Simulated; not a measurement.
Computed with DFT PBE, scalar-relativistic, plane waves, PAW. All cells share a 420 eV cutoff and Γ-centred k meshes spaced at most about 0.3 Å⁻¹ (about 0.25 or finer for metals, 2π included). No spin polarisation in the final relaxations.

Temperature and zero-point effects are left out.

Two relaxed structures of Al₃BSb₄:

1.

```xyz
8
Lattice="4.2205 0.0000 0.0000 -2.1102 3.6550 0.0000 0.0000 0.0000 14.1038" Properties=species:S:1:pos:R:3 pbc="T T T"
Al    2.1102    1.2183    3.3844
Al    2.1102    1.2183   10.7452
Al    0.0000    2.4367    7.0632
B     0.0000    2.4367    0.0554
Sb    2.1102    1.2183    6.0648
Sb    2.1102    1.2183   13.4566
Sb    0.0000    2.4367    2.3764
Sb    0.0000    2.4367    9.7459
```

2.

```xyz
8
Lattice="5.9967 0.0000 0.0000 0.0000 5.9967 0.0000 0.0000 0.0000 5.9967" Properties=species:S:1:pos:R:3 pbc="T T T"
Al    2.9983    0.0000    0.0000
Al    0.0000    0.0000    2.9983
Al    0.0000    2.9983    0.0000
B     2.9983    2.9983    2.9983
Sb    1.6266    4.3701    1.6266
Sb    1.6266    1.6266    4.3701
Sb    4.3701    4.3701    4.3701
Sb    4.3701    1.6266    1.6266
```

Question: Which would you expect to be lower, and how large is the difference?

Answer: Cell 2 is lower, by 38 meV/atom. Cell 1 has Al and B ordered on wurtzite sites, space group P3m1 (No. 156), 27.2 Å³/atom and no gap on its mesh; cell 2 has Al and B ordered on zinc blende sites, space group P-43m (No. 215), 27.0 Å³/atom and no gap. Counting Sb atoms around Al and B (those within 1.25 times the shortest such distance or 1.15 times the sum of covalent radii; a plus sign parts nearer from farther groups), cell 1 has Al 4, B 1+3 and cell 2 has Al 4, B 4. Even the lower one lies +0.07 eV/atom against the reference forms of the elements (uncorrected), so neither is stable at this level. Both come from invented guesses. A third cell relaxed alike, in I-42m, lies 37 meV/atom below the lower of the two.

Spin–orbit coupling, which can matter for Sb, is left out. The zero gap of P3m1 may come from the functional, which often closes small gaps, or the cell may be a true semimetal. Cells relaxed within their symmetry can be saddle points.

Cost: 3 of the runs behind this (PBE cell relaxation; inputs of 8 atoms) took 64 s to 3.7 min of wall time each, on one thread of Intel Xeon Platinum 8488C (Sapphire Rapids). Launch command: `dft run input.yaml --threads 1 --pin off --max-ram 2560MiB --backend cpu --events-out ev --progress --plain --runs-dir out`. The hosts were shared with other jobs. The program was a development build.
